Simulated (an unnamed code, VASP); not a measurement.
C in VASP and in the unnamed code

The input INCAR:

```
SYSTEM = C
ALGO = Normal
EDIFF = 1E-6
EDIFFG = -0.04
ENCUT = 600
GGA = PE
IBRION = 2
ISIF = 3
ISMEAR = 0
LASPH = .True.
LCHARG = .False.
LREAL = .False.
LWAVE = .False.
NELM = 80
NSW = 90
PREC = Accurate
SIGMA = 0.1
```

File KPOINTS:

```
k-points
0
Gamma
  8 8 6
  0 0 0
```

Contents of POSCAR:

```
C
1.0
    1.1787617513     -3.7247364560      0.0000000000
    1.1787617513      3.7247364560      0.0000000000
    0.0000000000      0.0000000000      3.4123997188
C
3
Direct
    0.5000000000      0.5000000000      0.7955681259
    0.5000000000      0.5000000000      0.2044318741
    0.0000000000      0.0000000000      0.5000000000
```

Input for the unnamed code:

```yaml
crystal:
  lattice:
    - [1.1787617513, -3.724736456, 0.0]
    - [1.1787617513, 3.724736456, 0.0]
    - [0.0, 0.0, 3.4123997188]
  atoms:
    - { symbol: C, position: [0.5, 0.5, 0.7955681259] }
    - { symbol: C, position: [0.5, 0.5, 0.2044318741] }
    - { symbol: C, position: [0.0, 0.0, 0.5] }
basis:
  ecutwfc: 420
kpoints:
  mp_grid: { grid: [8, 8, 6] }
hamiltonian:
  xc: pbe
scf:
  occupations: { method: gaussian, width: 0.1 }
  lower_state_search: "off"
output:
  forces: true
  stress: true
  eigenvalues: true
relax:
  adjacent_minimum: "off"
  f_tol: 0.04
  max_steps: 70
  cell: { stress_tol: 0.4 }
```

Alike in both runs: task relaxation of cell and atoms; functional PBE; k mesh 8 × 8 × 6; occupations gaussian, width 0.1 eV; no spin polarisation.

```csv
,VASP,unnamed code
version,VASP 6.6.1,unnamed code
potentials or method,"VASP PAW PBE potentials, release 64 (C)","scalar-relativistic, plane waves, PAW"
plane-wave cutoff (eV),600,420
valence electrons in the cell,12,12
```

|  | VASP | unnamed code | unnamed code less VASP |
| --- | --- | --- | --- |
| gap on the k mesh at the Fermi level, each at its own relaxed structure (eV) | none | none | - |
| relaxed volume (Å³/atom) | 11.13 | 10.79 | -0.335 |
| relaxed cell length with the largest relative difference (Å) | 4.303 | 4.183 | -0.1200 |
| energy change over the relaxation (meV/atom) | -6 | -7 | -1.0 |

A gap of «none» marks a metal or a gap that the smearing closes.

Run times:

|  | VASP | unnamed code |
| --- | --- | --- |
| wall time | not given | 14 s |
| run on | 1 core | 1 thread |
| processor | Intel Xeon Platinum 8175M (Skylake/Cascade Lake) | Arm Neoverse V2 |
| launch command | `mpirun -np 1 vasp_std > vasp.out` | `dft run input.yaml --threads 1 --pin off --max-ram 2560MiB --backend cpu --events-out ev --progress --plain --runs-dir out` |

Each run was timed once on a host shared with other jobs, which can slow it. The unnamed code's time covers its whole relaxation, of 8 steps. The unnamed code was a development build. These times show the scale of the cost.
